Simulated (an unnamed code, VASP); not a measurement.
# Cross-check of Zr3Ti3Sn2O16 (random fluorite-type (Ti, Sn, Zr)O solid solution) between VASP and the unnamed code

One calculation is typed for both programs; each brings its own data sets. How far apart do they land? Of the first pair: The structure shown is the start of the unnamed-code relaxation below; VASP solves that cell, so the two are compared at the walk's first step.

Method: plane waves, with VASP 6.6.1 beside it; revPBE, in the unnamed code.

## (1) The starting structure

The cell holds 96 atoms: 12 Zr, 64 O, 12 Ti and 8 Sn. Cell: a = 9.974 Å, b = 11.154 Å, c = 9.323 Å, α = 89.8°, β = 90.3°, γ = 90.0°. As first built, before any earlier steps moved the atoms or strained the cell (in the runner's words): fluorite-type lattice (a = 4.983 A, the mean of the end members), 2 x 2 x 2 cells, metal sites filled at random with 12 Ti, 8 Sn, 12 Zr; every coordinate displaced by a Gaussian of 0.05 A.

## (2) the unnamed code: relaxation, revPBE

The unnamed code runs on its default PAW (the set named soft_2) files.

The two programs are compared at the cell with which this relaxation starts, whose forces are those of its first step.

Contents of input.yaml:

```yaml
crystal:
  lattice:
    - [9.9736, 0.00408, -0.02791]
    - [0.00408, 11.15404, 0.01866]
    - [-0.02791, 0.01866, 9.32315]
  atoms:
    - { symbol: Zr, position: [0.00012, 0.97577, 0.9958] }
    - { symbol: O, position: [0.15652, 0.18088, 0.13245] }
    - { symbol: O, position: [0.33211, 0.43554, 0.38005] }
    - { symbol: Ti, position: [0.00064, 0.21651, 0.24323] }
    - { symbol: O, position: [0.08095, 0.31399, 0.37653] }
    - { symbol: O, position: [0.41946, 0.07396, 0.13288] }
    - { symbol: Zr, position: [0.2552, 0.03479, 0.24378] }
    - { symbol: O, position: [0.34557, 0.18165, 0.35116] }
    - { symbol: O, position: [0.16174, 0.43479, 0.1118] }
    - { symbol: Sn, position: [0.2503, 0.29067, 0.99956] }
    - { symbol: O, position: [0.42021, 0.31586, 0.1167] }
    - { symbol: O, position: [0.09136, 0.07599, 0.36032] }
    - { symbol: Zr, position: [0.01277, 0.97309, 0.50477] }
    - { symbol: O, position: [0.15539, 0.18008, 0.63527] }
    - { symbol: O, position: [0.34232, 0.43162, 0.89293] }
    - { symbol: Ti, position: [0.00499, 0.21544, 0.75058] }
    - { symbol: O, position: [0.0825, 0.31918, 0.87823] }
    - { symbol: O, position: [0.40422, 0.07434, 0.63577] }
    - { symbol: Ti, position: [0.2519, 0.03976, 0.74443] }
    - { symbol: O, position: [0.33611, 0.18475, 0.85397] }
    - { symbol: O, position: [0.16679, 0.42553, 0.60618] }
    - { symbol: Zr, position: [0.25456, 0.27863, 0.49597] }
    - { symbol: O, position: [0.42135, 0.31927, 0.6126] }
    - { symbol: O, position: [0.09136, 0.07272, 0.85163] }
    - { symbol: Ti, position: [0.00012, 0.46781, 0.00263] }
    - { symbol: O, position: [0.17012, 0.67734, 0.13784] }
    - { symbol: O, position: [0.33489, 0.92318, 0.38575] }
    - { symbol: Sn, position: [0.00621, 0.70881, 0.25187] }
    - { symbol: O, position: [0.09514, 0.81853, 0.39461] }
    - { symbol: O, position: [0.41101, 0.56159, 0.13352] }
[... 60 atom lines left out ...]
    - { symbol: Ti, position: [0.75755, 0.53604, 0.74795] }
    - { symbol: O, position: [0.83678, 0.67784, 0.85824] }
    - { symbol: O, position: [0.66353, 0.92795, 0.61456] }
    - { symbol: Sn, position: [0.7559, 0.78993, 0.50244] }
    - { symbol: O, position: [0.92228, 0.81309, 0.62366] }
    - { symbol: O, position: [0.58591, 0.56245, 0.86653] }
kpoints:
  mp_grid: { grid: [1, 1, 1] }
hamiltonian:
  xc: revpbe
scf:
  occupations: { method: gaussian, width: 0.05 }
output:
  forces: true
  eigenvalues: true
  stress: true
relax:
  f_tol: 0.05
  max_steps: 70
```

On the command line:

```sh
> dft run input.yaml --threads 4 --pin off --max-ram 8192MiB --backend cpu --events-out ev --progress --plain --runs-dir out
```

Numbers of over 12 decimals in the logs are rounded to 6 here.

What it wrote:

```text
Warning: output.stress: scf.convergence.dr2_threshold = 1e-7 eV (the SCF's general default) is looser than the 9.6e-9 eV advised for a printed stress (1e-10 eV for each atom of the cell: 96). What an SCF threshold leaves in a stress goes as its square root, and in the free energy as the threshold itself, and one threshold admits the most on a small cell: [figures from the program's tests cut] Every solve of this run  [...]
Engine: dft, aarch64-unknown-linux-gnu
Pseudopotentials: kind: paw
Pseudopotential: Zr, paw, valence charge 12, recommended cutoff 420 eV (normal), Zr.paw
Pseudopotential: O, paw, valence charge 6, recommended cutoff 420 eV (normal), O.paw
Pseudopotential: Ti, paw, valence charge 12, recommended cutoff 420 eV (normal), Ti.paw
Pseudopotential: Sn, paw, valence charge 14, recommended cutoff 420 eV (normal), Sn.paw
Functional definition: revPBE
  parameter kappa = 1.245
  parameter beta = 0.066725
  exchange = pbe_x(kappa = kappa, mu = beta*pi^2/3)
  correlation = pbe_c(beta = beta)
Crystal: 96 atoms, lattice volume = 1037.150 Å³
Basis set: ecut = 420 eV, 20283 PW (Γ), exchange–correlation on 144×150×128 points (8 copies of the dense FFT grid, shifted against one another)
Bands: 488, of which v1, the nominal top of the filled ones, is band 392 counted from 1 (391 counted from 0)
Symmetry: 1 space group operations
Space group: P1 (ITA 1), of the structure as read, at distance tolerance 1.0e-4 Å
k-points: 1
Non-local potential: Zr, projectors of the file, l = 0: 3, l = 1: 2, l = 2: 2, l = 3: 2
Non-local potential: O, projectors of the file, l = 0: 2, l = 1: 2, l = 2: 1
Non-local potential: Ti, projectors of the file, l = 0: 3, l = 1: 2, l = 2: 3, l = 3: 1
Non-local potential: Sn, projectors of the file, l = 0: 2, l = 1: 2, l = 2: 2, l = 3: 2
PAW form: soft (Blöchl's): semilocal exchange-correlation on the pseudo side does not see the compensation charge
PAW frozen core: Zr, regenerated for the run's functional, and the local potential with it (the file was generated under x = pbe(κ = 0.804, μ = 0.219515), c = pbe(β = 0.066725))
PAW frozen core: O, regenerated for the run's functional, and the local potential with it (the file was generated under x = pbe(κ = 0.804, μ = 0.219515), c = pbe(β = 0.066725))
PAW frozen core: Ti, regenerated for the run's functional, and the local potential with it (the file was generated under x = pbe(κ = 0.804, μ = 0.219515), c = pbe(β = 0.066725))
PAW frozen core: Sn, regenerated for the run's functional, and the local potential with it (the file was generated under x = pbe(κ = 0.804, μ = 0.219515), c = pbe(β = 0.066725))
PAW one-centre angular grid: Zr, 590 points (default); XC on 64 Gauss nodes
PAW one-centre angular grid: O, 110 points (default); XC on 64 Gauss nodes
PAW one-centre angular grid: Ti, 590 points (default); XC on 64 Gauss nodes
PAW one-centre angular grid: Sn, 590 points (default); XC on 64 Gauss nodes
Initial density: superposition of atomic densities (neutral atoms: chi_scale 0, normalization atom), corrected by the library's trained network
Initial wavefunctions: pseudopotential atomic-orbital guess
Functional: x = revpbe(κ = 1.245, μ = 0.219515), c = pbe(β = 0.066725)
SCF iter   1: F=—  HF=-165035.272062 eV  |F-HF|=—  |Δ(HF+E_count)|=         —  Δρ=4.83e-3  dr2=2.18e-1  ethr=1.77e-3  ⟨swp⟩=5.0  Hψ=1869  notcnv=0  defer=49
preconditioner: auto → Resta (q_TF=auto, 2.604 Å⁻¹)  ε∞=4.9  [insulator: Δε(μ)=3.197 eV  Ē_g=14.990 eV  σ=0.050 eV  W_gap=1.00  n_scr=298 (ndim 8)  ℏωp=29.7 eV  f_vac=0.017  D(μ)=0.00/eV (n_scr^D=0)  ε∞_Penn≈4.9]
SCF iter   2: F=—  HF=-165035.254637 eV  |F-HF|=—  |Δ(HF+E_count)|=   1.74e-2  Δρ=2.51e-3  dr2=3.97e-2  ethr=2.78e-5  ⟨swp⟩=3.0  Hψ=803  notcnv=0  defer=71
SCF iter   3: F=—  HF=-165035.261025 eV  |F-HF|=—  |Δ(HF+E_count)|=   6.39e-3  Δρ=1.11e-3  dr2=1.28e-2  ethr=5.07e-6  ⟨swp⟩=2.0  Hψ=769  notcnv=0  defer=71
[...]
--- Relaxed structure (12 steps of the walk, 10 accepted, 0 SCFs on fresh bases) ---
  F+E_penalty+E_count = -165037.28011247 eV   max|allowed force component| = 1.607e-2 eV/Å
  atoms:
    - { symbol: Zr, position: [0.00400703, 0.979566, 0.998177] }
    - { symbol: O, position: [0.148425, 0.161199, 0.114858] }
    - { symbol: O, position: [0.336173, 0.428129, 0.383736] }
    - { symbol: Ti, position: [0.000759704, 0.213608, 0.242784] }
    - { symbol: O, position: [0.086688, 0.316904, 0.368549] }
    - { symbol: O, position: [0.416939, 0.077487, 0.127437] }
    - { symbol: Zr, position: [0.256177, 0.019911, 0.242231] }
    - { symbol: O, position: [0.350051, 0.171269, 0.349112] }
    - { symbol: O, position: [0.160210, 0.430839, 0.115633] }
    - { symbol: Sn, position: [0.245500, 0.286945, 1.003579] }
    - { symbol: O, position: [0.416606, 0.322752, 0.119122] }
    - { symbol: O, position: [0.101066, 0.080231, 0.358434] }
    - { symbol: Zr, position: [0.018542, 0.988489, 0.519131] }
    - { symbol: O, position: [0.134677, 0.163571, 0.618862] }
    - { symbol: O, position: [0.345187, 0.424184, 0.891938] }
    - { symbol: Ti, position: [-0.00448059, 0.222017, 0.748211] }
    - { symbol: O, position: [0.084132, 0.328765, 0.872207] }
    - { symbol: O, position: [0.394965, 0.088869, 0.621965] }
    - { symbol: Ti, position: [0.250848, 0.041507, 0.746623] }
    - { symbol: O, position: [0.327425, 0.178880, 0.855036] }
    - { symbol: O, position: [0.156155, 0.412555, 0.605867] }
    - { symbol: Zr, position: [0.252934, 0.267350, 0.494233] }
    - { symbol: O, position: [0.410080, 0.328738, 0.621913] }
    - { symbol: O, position: [0.085337, 0.072752, 0.839582] }
    - { symbol: Ti, position: [-4.66377596518475e-5, 0.473820, 0.00564592] }
    - { symbol: O, position: [0.168595, 0.670016, 0.141814] }
    - { symbol: O, position: [0.363020, 0.904254, 0.366236] }
    - { symbol: Sn, position: [0.00809853, 0.717055, 0.257518] }
    - { symbol: O, position: [0.105575, 0.831638, 0.389773] }
    - { symbol: O, position: [0.410514, 0.569030, 0.136499] }
    - { symbol: Ti, position: [0.255449, 0.528395, 0.253253] }
    - { symbol: O, position: [0.322951, 0.671584, 0.373504] }
    - { symbol: O, position: [0.159328, 0.912008, 0.108421] }
    - { symbol: Zr, position: [0.235013, 0.764280, 0.980048] }
    - { symbol: O, position: [0.402534, 0.819239, 0.099368] }
    - { symbol: O, position: [0.096196, 0.566619, 0.359555] }
    - { symbol: Zr, position: [0.990417, 0.462760, 0.490221] }
[...]
- { symbol: Ti, position: [0.992008, 0.708374, 0.754501] }
[...]
- { symbol: Zr, position: [0.246790, 0.520353, 0.741520] }
[...]
- { symbol: Ti, position: [0.247542, 0.776932, 0.508504] }
[...]
- { symbol: Sn, position: [0.488156, 0.958485, 0.987475] }
[...]
- { symbol: Ti, position: [0.502847, 0.216441, 0.238540] }
[...]
- { symbol: Zr, position: [0.750137, 0.020502, 0.256458] }
[...]
- { symbol: Sn, position: [0.750636, 0.290854, 1.002414] }
[...]
- { symbol: Sn, position: [0.500849, 0.970093, 0.504666] }
[...]
- { symbol: Ti, position: [0.490549, 0.226200, 0.760257] }
[...]
- { symbol: Zr, position: [0.739969, 0.039446, 0.764151] }
[...]
- { symbol: Zr, position: [0.740109, 0.263589, 0.494161] }
[...]
- { symbol: Ti, position: [0.496984, 0.474431, 1.000096] }
[...]
- { symbol: Zr, position: [0.485318, 0.733039, 0.265008] }
[...]
- { symbol: Zr, position: [0.736724, 0.535463, 0.255007] }
[...]
- { symbol: Sn, position: [0.749090, 0.783238, 0.00140347] }
[...]
- { symbol: Ti, position: [0.501865, 0.458839, 0.498532] }
    - { symbol: O, position: [0.678094, 0.668871, 0.632656] }
    - { symbol: O, position: [0.836421, 0.924932, 0.890594] }
    - { symbol: Sn, position: [0.509225, 0.703823, 0.738686] }
    - { symbol: O, position: [0.588273, 0.826093, 0.871053] }
    - { symbol: O, position: [0.914634, 0.565917, 0.649511] }
    - { symbol: Ti, position: [0.754077, 0.526090, 0.746316] }
    - { symbol: O, position: [0.838741, 0.672197, 0.863216] }
    - { symbol: O, position: [0.664693, 0.924605, 0.620108] }
    - { symbol: Sn, position: [0.765956, 0.790609, 0.507458] }
    - { symbol: O, position: [0.930838, 0.824484, 0.629708] }
    - { symbol: O, position: [0.595980, 0.565451, 0.866875] }
```

The job ended after 3.2 min (4 threads of Arm Neoverse V2, shared host; peak memory 1.8 GiB).

The column dr2 measures how far the density is from self-consistency, as an energy; F and HF (Harris–Foulkes) agree once it is small.

## (3) VASP: single point, revPBE, start cell, pair 1

The same cell, functional, mesh and smearing now go to VASP, with its own data sets.

Lines of VASP's logs that name or quote its potential files are left out.

Contents of INCAR:

```
SYSTEM = Zr3Ti3Sn2O16
PREC = Accurate
ENCUT = 520
EDIFF = 1E-06
NELM = 120
ISMEAR = 0
SIGMA = 0.05
LREAL = Auto
ALGO = Normal
GGA = RE
NBANDS = 464
LASPH = .TRUE.
LORBIT = 11
LWAVE = .FALSE.
LCHARG = .FALSE.
ISIF = 2
GGA_COMPAT = .FALSE.
EFERMI = MIDGAP
NCORE = 2
```

Contents of POSCAR:

```
Zr3Ti3Sn2O16
1.0
    9.9736000000      0.0040800000     -0.0279100000
    0.0040800000     11.1540400000      0.0186600000
   -0.0279100000      0.0186600000      9.3231500000
Zr O Ti Sn
12 64 12 8
Direct
    0.0001214837      0.9757736095      0.9958002880
    0.2551999177      0.0347864897      0.2437774265
    0.0127654772      0.9730939646      0.5047648435
    0.2545626190      0.2786260923      0.4959703190
    0.2421967587      0.7813059751      0.9910899795
    0.9975623791      0.4597581517      0.4967379994
    0.2448349372      0.5329418271      0.7474071155
    0.7492975887      0.0368236940      0.2524067258
    0.7467440690      0.0423715061      0.7524013852
    0.7467888837      0.2769362066      0.4981551566
    0.4906222304      0.7134512899      0.2536996901
    0.7412096182      0.5330529339      0.2509173823
    0.1565190901      0.1808842178      0.1324544975
    0.3321097819      0.4355420369      0.3800477274
    0.0809464729      0.3139888130      0.3765251213
    0.4194580533      0.0739560856      0.1328764477
    0.3455682857      0.1816505374      0.3511640606
    0.1617416297      0.4347890056      0.1117970907
    0.4202061901      0.3158593561      0.1167024041
    0.0913558326      0.0759907324      0.3603215388
    0.1553897830      0.1800793213      0.6352656182
    0.3423197836      0.4316230982      0.8929278257
    0.0824987030      0.3191826173      0.8782274865
    0.4042212523      0.0743396364      0.6357716692
    0.3361053839      0.1847486224      0.8539746000
    0.1667885551      0.4255326473      0.6061808111
    0.4213518856      0.3192699405      0.6126043616
    0.0913584209      0.0727212566      0.8516319951
    0.1701174702      0.6773360876      0.1378406319
    0.3348940940      0.9231843804      0.3857516262
[... 60 atom lines left out ...]
    0.4955573479      0.9605714083      0.9928303999
    0.7492179383      0.2921687596      0.9957749048
    0.4951991584      0.9598312788      0.5028462008
    0.7502816104      0.7880842071      0.0008618019
    0.5041076948      0.7034919882      0.7430581386
    0.7558955919      0.7899326476      0.5024435843
```

Contents of KPOINTS:

```
Automatic mesh
0
Gamma
1 1 1
0 0 0
```

The projector-augmented-wave data sets are Zr_sv, O, Ti_sv and Sn_d (PBE family, release 64).

On the command line:

```sh
> mpirun -np 8 vasp_gam
```

What it wrote:

```text
[banner, memory and clock lines left out]
running    8 mpi-ranks, on    1 nodes
[...]
|                                                                             |
|               ----> ADVICE to this user running VASP <----                  |
|                                                                             |
|     You enforced a specific xc type in the INCAR file but a different       |
|     [... a line on the potential file left out ...]
|     I HOPE YOU KNOW WHAT YOU ARE DOING!                                     |
|                                                                             |

 LDA part: xc-table for (Slater+PW92), standard interpolation
 POSCAR, INCAR and KPOINTS ok, starting setup
[...]
entering main loop
       N       E                     dE             d eps       ncg     rms          rms(c)
DAV:   1     0.195968030432E+05    0.19597E+05   -0.37096E+05   928   0.242E+03
DAV:   2     0.379650673891E+04   -0.15800E+05   -0.15256E+05   944   0.774E+02
DAV:   3    -0.240555719265E+03   -0.40371E+04   -0.36261E+04  1040   0.337E+02
DAV:   4    -0.905095446850E+03   -0.66454E+03   -0.65527E+03  1152   0.134E+02
[...]
DAV:  18    -0.769871524028E+03   -0.89170E-05   -0.14107E-05  1000   0.828E-03    0.768E-03
DAV:  19    -0.769871526666E+03   -0.26375E-05   -0.37835E-06   816   0.544E-03    0.630E-03
DAV:  20    -0.769871526471E+03    0.19466E-06   -0.15706E-06   616   0.403E-03
   1 F= -.76987153E+03 E0= -.76987153E+03  d E =0.000000E+00
```

From OUTCAR (step 3):

```text
  FREE ENERGIE OF THE ION-ELECTRON SYSTEM (eV)
  ---------------------------------------------------
  free  energy   TOTEN  =      -769.8715264711 eV

  energy  without entropy=     -769.8715264711  energy(sigma->0) =     -769.87152647
```

The run ends at a pressure of 26.86 GPa, with forces up to 1.0 eV/Å.

## (4) Differences

Known differences besides the potentials themselves: the cutoff is 420 eV in the unnamed code and 520 eV in VASP (PREC = Accurate, projectors in real space); the unnamed code makes its cores anew for this functional, VASP keeps those of its PBE data sets. Total energies have different zeros and are not compared.

Forces on 8 of the 96 atoms, those with the largest forces and the largest differences (eV/Å; atoms numbered as in POSCAR):

```tsv
atom	unnamed code x, y, z	VASP x, y, z
O14	0.615, -0.508, 0.531	0.643, -0.553, 0.575
O20	-0.101, 0.757, -0.104	-0.096, 0.789, -0.121
O39	-0.088, 0.827, 0.112	-0.086, 0.867, 0.136
O42	0.333, -0.951, 0.020	0.340, -0.992, 0.008
O52	-0.461, 0.512, 0.461	-0.465, 0.538, 0.461
O64	-0.235, 0.705, 0.252	-0.267, 0.734, 0.282
Ti81	-0.011, 0.383, -0.461	-0.015, 0.428, -0.497
Ti82	0.459, -0.837, -0.235	0.503, -0.885, -0.250
```

The forces differ by 18 meV/Å r.m.s., which is 5.6 % of the r.m.s. force of 0.318 eV/Å (both taken over all components).

## (5) the unnamed code: relaxation, revPBE

This run makes the geometry at which the two programs are then compared.

The structure compared here is the end of the unnamed-code relaxation.

This is the run of step 2 again, met here at its other cell.

## (6) VASP: single point, revPBE, relaxed atoms in a fixed cell, pair 2

The same cell, functional, mesh and smearing now go to VASP, with its own data sets.

Changes to INCAR since step 3:

```diff
@@ -2,3 +2,3 @@
 PREC = Accurate
-ENCUT = 520
+ENCUT = 600
 EDIFF = 1E-06
```

Contents of POSCAR:

```
Zr3Ti3Sn2O16
1.0
    9.9736000000      0.0040800000     -0.0279100000
    0.0040800000     11.1540400000      0.0186600000
   -0.0279100000      0.0186600000      9.3231500000
Zr O Ti Sn
12 64 12 8
Direct
    0.0040100000      0.9795700000      0.9981800000
    0.2561800000      0.0199100000      0.2422300000
    0.0185400000      0.9884900000      0.5191300000
    0.2529300000      0.2673500000      0.4942300000
    0.2350100000      0.7642800000      0.9800500000
    0.9904200000      0.4627600000      0.4902200000
    0.2467900000      0.5203500000      0.7415200000
    0.7501400000      0.0205000000      0.2564600000
    0.7399700000      0.0394500000      0.7641500000
    0.7401100000      0.2635900000      0.4941600000
    0.4853200000      0.7330400000      0.2650100000
    0.7367200000      0.5354600000      0.2550100000
    0.1484200000      0.1612000000      0.1148600000
    0.3361700000      0.4281300000      0.3837400000
    0.0866900000      0.3169000000      0.3685500000
    0.4169400000      0.0774900000      0.1274400000
    0.3500500000      0.1712700000      0.3491100000
    0.1602100000      0.4308400000      0.1156300000
    0.4166100000      0.3227500000      0.1191200000
    0.1010700000      0.0802300000      0.3584300000
    0.1346800000      0.1635700000      0.6188600000
    0.3451900000      0.4241800000      0.8919400000
    0.0841300000      0.3287700000      0.8722100000
    0.3949700000      0.0888700000      0.6219700000
    0.3274200000      0.1788800000      0.8550400000
    0.1561600000      0.4125600000      0.6058700000
    0.4100800000      0.3287400000      0.6219100000
    0.0853400000      0.0727500000      0.8395800000
    0.1685900000      0.6700200000      0.1418100000
    0.3630200000      0.9042500000      0.3662400000
[... 60 atom lines left out ...]
    0.4881600000      0.9584800000      0.9874800000
    0.7506400000      0.2908500000      0.0024100000
    0.5008500000      0.9700900000      0.5046700000
    0.7490900000      0.7832400000      0.0014000000
    0.5092300000      0.7038200000      0.7386900000
    0.7659600000      0.7906100000      0.5074600000
```

KPOINTS is that of step 3.

On the command line:

```sh
> mpirun -np 8 vasp_gam
```

What it wrote:

```text
[banner, memory and clock lines left out]
running    8 mpi-ranks, on    1 nodes
[...]
[... a notice as in an earlier step ...]

 LDA part: xc-table for (Slater+PW92), standard interpolation
 POSCAR, INCAR and KPOINTS ok, starting setup
[...]
entering main loop
       N       E                     dE             d eps       ncg     rms          rms(c)
DAV:   1     0.208800588893E+05    0.20880E+05   -0.40261E+05   928   0.266E+03
DAV:   2     0.429391549582E+04   -0.16586E+05   -0.16022E+05   928   0.845E+02
DAV:   3    -0.411338114553E+02   -0.43350E+04   -0.38570E+04   992   0.361E+02
DAV:   4    -0.895641898449E+03   -0.85451E+03   -0.84009E+03  1112   0.150E+02
[...]
DAV:  18    -0.772244029778E+03   -0.77230E-05   -0.30863E-05  1240   0.114E-02    0.110E-02
DAV:  19    -0.772244031234E+03   -0.14568E-05   -0.73248E-06   976   0.713E-03    0.731E-03
DAV:  20    -0.772244031643E+03   -0.40856E-06   -0.23504E-06   648   0.428E-03
   1 F= -.77224403E+03 E0= -.77224403E+03  d E =0.000000E+00
```

OUTCAR, selected parts (step 6):

```text
  FREE ENERGIE OF THE ION-ELECTRON SYSTEM (eV)
  ---------------------------------------------------
  free  energy   TOTEN  =      -772.2440316430 eV

  energy  without entropy=     -772.2440316430  energy(sigma->0) =     -772.24403164
```

The run ends at a pressure of 19.65 GPa, with forces up to 0.058 eV/Å.

(Part 1 of 2 ends here.)

[Lines on the potential files, build, host, timing and source positions are cut from VASP's logs without a mark.]

[Logs are printed without paths, hosts, clocks, repeated set-up lines and the standing remarks that a program may print on its own settings, such as how far it seeks lower states.]

[Hosts, paths, dates, database ids (printed as entryN), source tags and the programs' standing remarks are cut or masked in the printed files.]

[VASP runs that did not converge can be left out without a line of their own.]
